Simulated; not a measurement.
Method: DFT PBE, scalar-relativistic, plane waves, PAW. Cutoff 420 eV, Γ-centred meshes of about 0.25 Å⁻¹ or finer for metals and 0.3 Å⁻¹ for insulators (2π included), Gaussian smearing. No spin polarisation.

These are static total energies at zero pressure.

Compare these two cells of TePtW5, each relaxed at this level.

A.

Space group P4/nmm:1 (No. 129). a = 3.204 Å, b = 3.204 Å, c = 23.284 Å, α = 90.00°, β = 90.00°, γ = 90.00°
```
atom  site  symmetry       x       y       z
  Te    2c       4mm  0.5000  0.0000  0.8830
  Pt    2c       4mm  0.0000  0.5000  0.9621
   W    2c       4mm  0.5000  0.0000  0.1956
   W    2c       4mm  0.0000  0.5000  0.2625
   W    2c       4mm  0.5000  0.0000  0.3304
   W    2c       4mm  0.0000  0.5000  0.3976
   W    2c       4mm  0.5000  0.0000  0.4660
```

B.

Space group P4/nmm:1 (No. 129). a = 3.226 Å, b = 3.226 Å, c = 24.659 Å, α = 90.00°, β = 90.00°, γ = 90.00°
| atom | site | symmetry | x | y | z |
| --- | --- | --- | --- | --- | --- |
| Te | 2c | 4mm | 0.0000 | 0.5000 | 0.9224 |
| Pt | 2c | 4mm | 0.5000 | 0.0000 | 0.8455 |
| W | 2c | 4mm | 0.5000 | 0.0000 | 0.2161 |
| W | 2c | 4mm | 0.0000 | 0.5000 | 0.2763 |
| W | 2c | 4mm | 0.0000 | 0.5000 | 0.4041 |
| W | 2c | 4mm | 0.5000 | 0.0000 | 0.4679 |
| W | 2c | 4mm | 0.5000 | 0.0000 | 0.3401 |

Question: Which would you expect to be lower, and how large is the difference?

Answer: B is lower, by 99 meV/atom. A has space group P4/nmm (No. 129), 17.1 Å³/atom and no gap on its mesh; B has space group P4/nmm (No. 129), 18.3 Å³/atom and no gap. Counting Pt or W atoms around Te (for each partner element, those within 1.25 times its shortest distance or 1.15 times the sum of covalent radii, where it is the nearest in units of that sum or under 1.3; a plus sign parts groups by distance over the sum of covalent radii), A has Te 9+1 and B has Te 5. Even the lower one lies +0.07 eV/atom against the reference forms of the elements (uncorrected), so neither is stable at this level. Both come from trial cells of a structure search.

Spin–orbit coupling, which can matter for Pt, Te and W, is left out. Cells relaxed within their symmetry can be saddle points.

Cost: of two of the runs behind this (PBE cell relaxation; inputs of 14 atoms), the shorter took 9.5 min of wall time and the longer 15 min, on one thread of Intel Xeon Platinum 8375C (Ice Lake). Launch command: `dft run input.yaml --threads 1 --pin off --max-ram 2560MiB --backend cpu --events-out ev --progress --plain --runs-dir out`. The hosts were shared, so the times are rough. The program was a development build.
